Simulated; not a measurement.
Computed with an electronic-structure code, DFT PBE, scalar-relativistic, plane waves, PAW. Settings: cutoff 420 eV, Γ-centred meshes spaced at most about 0.3 Å⁻¹, and about 0.25 Å⁻¹ or finer for metals (2π included), Gaussian smearing. No spin polarisation.

Each guess is relaxed in cell and atoms at zero pressure, on a coarse mesh first where it starts far from rest and then on a converged one. The steps can't lower the symmetry of the start, but it can rise. Energies are static (0 K, no zero-point motion).

Two unrelaxed guesses for LuBeSi₄:

A.

```
CELL_PARAMETERS angstrom
0.00000 3.66276 3.66276
3.66276 0.00000 3.66276
3.66276 3.66276 0.00000
ATOMIC_POSITIONS crystal
Lu 0.25000 0.25000 0.25000
Be 0.00000 0.00000 0.00000
Si 0.84894 0.84894 0.84894
Si 0.84894 0.84894 0.45317
Si 0.84894 0.45317 0.84894
Si 0.45317 0.84894 0.84894
```

B.

```
CELL_PARAMETERS angstrom
0.00000 3.53660 3.53660
3.53660 0.00000 3.53660
3.53660 3.53660 0.00000
ATOMIC_POSITIONS crystal
Lu 0.00000 0.00000 0.00000
Be 0.75000 0.75000 0.75000
Si 0.87325 0.37558 0.37558
Si 0.37558 0.37558 0.37558
Si 0.37558 0.87325 0.37558
Si 0.37558 0.37558 0.87325
```

Question: Do they relax into the same structure? If not, which is lower?

Answer: No. B ends lower, by 270 meV/atom. A: F-43m at 16.4 Å³/atom → F-43m at 22.1 Å³/atom; B: F-43m at 14.7 Å³/atom → F-43m at 15.2 Å³/atom. Counting Si atoms around Be and Lu (those within 1.25 times the shortest such distance or 1.15 times the sum of covalent radii; the shortest distance is added where it is long for a bond), the end of A has Lu 12, Be 4 and the end of B has Lu 12, Be 12 from 3.0 Å. The end of A holds Si–Si units of three or more atoms (shortest 2.35 Å); the end of B holds Si–Si bonds in all directions (shortest 2.51 Å). End of A. Conventional cell: a = 8.094 Å. Lu is surrounded by 12 Si at 3.42 Å and 4 Be at 3.50 Å; Be is surrounded by 4 Si at 2.06 Å and 4 Lu at 3.50 Å; around Si lie 1 Be at 2.06 Å, 3 Si at 2.35 Å, 3 Si at 3.37 Å and 3 Lu at 3.42 Å. End of B. Conventional cell: a = 7.153 Å. Lu has 12 Si at 2.97 Å and 4 Be at 3.10 Å; Be is surrounded by 12 Si at 2.96 Å and 4 Lu at 3.10 Å; Si is surrounded by 6 Si at 2.51–2.55 Å, 3 Be at 2.96 Å and 3 Lu at 2.97 Å.

Ends held by symmetry can be saddle points. Neither end is the lowest form computed: that has space group P4/mmm (No. 123) and lies 165 meV/atom below the better end. Even the lowest of the cells shown lies +0.12 eV/atom against the elements. Some candidate types were left out of the draw beforehand, so a known form may be missing.
